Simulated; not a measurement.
**Mg₃BeS polymorphs, one row open**

The calculation used DFT PBE, scalar-relativistic, plane waves, PAW. All cells share a 420 eV cutoff and Γ-centred k meshes spaced at most about 0.3 Å⁻¹ (about 0.25 or finer for metals, 2π included). No spin polarisation.

These are static total energies at zero pressure. Rows are sorted by volume; energies count from the lowest form computed. Coordination counts Be or Mg atoms around S (for each partner element, those within 1.25 times its shortest distance or 1.15 times the sum of covalent radii, where it is the nearest in units of that sum or under 1.3; a plus sign parts groups by distance over the sum of covalent radii; the shortest distance is added where it exceeds 1.18 times the sum of covalent radii). The table shows 6 of 7 forms computed.

| row | form | source | atoms | coordination | V (Å³/atom) | gap on mesh (eV) | ΔE (meV/atom) |
| --- | --- | --- | --- | --- | --- | --- | --- |
| 1 | P-31m | invented | 10 | S 6 | 19.4 | 0 | 0 |
| 2 | P-6m2 | invented | 5 | S 6 | 19.5 | 0 | 91 |
| 3 | antiperovskite type, Pm-3m | invented | 5 | S 12 from 3.3 Å | 21.0 | 0 | ? |
| 4 | antiperovskite type, Pm-3m | invented | 5 | S 6 | 21.9 | 0 | 341 |
| 5 | P4mm | invented | 5 | S 4 | 23.3 | 0 | 248 |
| 6 | P4mm | invented | 5 | S 1+4 | 29.8 | 0 | 333 |

The cell of row 3:

```cif
data_structure
_symmetry_space_group_name_H-M 'P 1'
_symmetry_Int_Tables_number 1
_cell_length_a 4.7163
_cell_length_b 4.7163
_cell_length_c 4.7163
_cell_angle_alpha 90.000
_cell_angle_beta 90.000
_cell_angle_gamma 90.000
_cell_volume 104.91
loop_
_atom_site_label
_atom_site_type_symbol
_atom_site_fract_x
_atom_site_fract_y
_atom_site_fract_z
_atom_site_occupancy
Mg1 Mg 0.50000 0.50000 0.00000 1
Mg2 Mg 0.00000 0.50000 0.50000 1
Mg3 Mg 0.50000 0.00000 0.50000 1
Be1 Be 0.50000 0.50000 0.50000 1
S1 S 0.00000 0.00000 0.00000 1
```

Question: How far above the lowest form does the open row lie?

Answer: 0.34 eV/atom, which puts it level, within the accuracy, with row 4, the highest in the table. Counting Be or Mg atoms around S, row 3 has S 12 from 3.3 Å and the lowest form (row 1) has S 6.

An observed structure of this formula, if there is one, may be missing.

For metals, differences of a few meV/atom aren't resolved. Cells relaxed within their symmetry can be saddle points. Some structure types and database cells were kept out of the candidates from the start, so a known form may be missing.
